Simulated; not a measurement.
Level of theory: DFT PBE, scalar-relativistic, plane waves, PAW. Settings: cutoff 420 eV, Γ-centred meshes spaced at most about 0.3 Å⁻¹, and about 0.25 Å⁻¹ or finer for metals (2π included), Gaussian smearing. No spin polarisation in the final relaxations.

These are static total energies at zero pressure.

Two forms of SiSn₅ were relaxed alike.

A.

```cif
data_structure
_symmetry_space_group_name_H-M 'P-62m'
_symmetry_Int_Tables_number 189
_cell_length_a 5.7014
_cell_length_b 5.7014
_cell_length_c 5.5087
_cell_angle_alpha 90.000
_cell_angle_beta 90.000
_cell_angle_gamma 120.000
_cell_volume 155.07
loop_
_atom_site_label
_atom_site_type_symbol
_atom_site_symmetry_multiplicity
_atom_site_Wyckoff_symbol
_atom_site_fract_x
_atom_site_fract_y
_atom_site_fract_z
_atom_site_occupancy
Si1 Si 1 a 0.00000 0.00000 0.00000 1
Sn1 Sn 2 c 0.33333 0.66667 0.00000 1
Sn2 Sn 3 g 0.67770 0.67770 0.50000 1
```

B.

```cif
data_structure
_symmetry_space_group_name_H-M 'P6/mmm'
_symmetry_Int_Tables_number 191
_cell_length_a 3.2065
_cell_length_b 3.2065
_cell_length_c 17.9056
_cell_angle_alpha 90.000
_cell_angle_beta 90.000
_cell_angle_gamma 120.000
_cell_volume 159.43
loop_
_atom_site_label
_atom_site_type_symbol
_atom_site_symmetry_multiplicity
_atom_site_Wyckoff_symbol
_atom_site_fract_x
_atom_site_fract_y
_atom_site_fract_z
_atom_site_occupancy
Si1 Si 1 a 0.00000 0.00000 0.00000 1
Sn1 Sn 2 e 0.00000 0.00000 0.84521 1
Sn2 Sn 2 e 0.00000 0.00000 0.32771 1
Sn3 Sn 1 b 0.00000 0.00000 0.50000 1
```

Problem. Which is lower in energy, and by how much?

Solution. B is lower, by 30 meV/atom. A has Si and Sn ordered on hcp sites, space group P-62m (No. 189), 25.8 Å³/atom and no gap on its mesh; B has space group P6/mmm (No. 191), 26.6 Å³/atom and no gap. Counting Sn atoms around Si (those within 1.25 times the shortest such distance or 1.15 times the sum of covalent radii; the shortest distance is added where it is long for a bond), A has Si 12 from 3.3 Å and B has Si 2. Even the lower one lies +0.21 eV/atom against the reference forms of the elements (uncorrected), so neither is stable at this level. Both come from invented guesses. A third cell relaxed alike, in P2/m, lies 69 meV/atom below the lower of the two; the P6/mmm cell fell into it when its atoms were moved at random.

Cells relaxed within their symmetry can be saddle points.

Timing: 3 of the runs behind this (PBE cell relaxation; inputs of 6 to 12 atoms) took 40 s to 13 min of wall time each, on one thread of Intel Xeon 6975P-C (Granite Rapids). Launch command: `dft run input.yaml --threads 1 --pin off --max-ram 2560MiB --backend cpu --events-out ev --progress --plain --runs-dir out`. The hosts were shared, so the times are rough. The program was a development build.
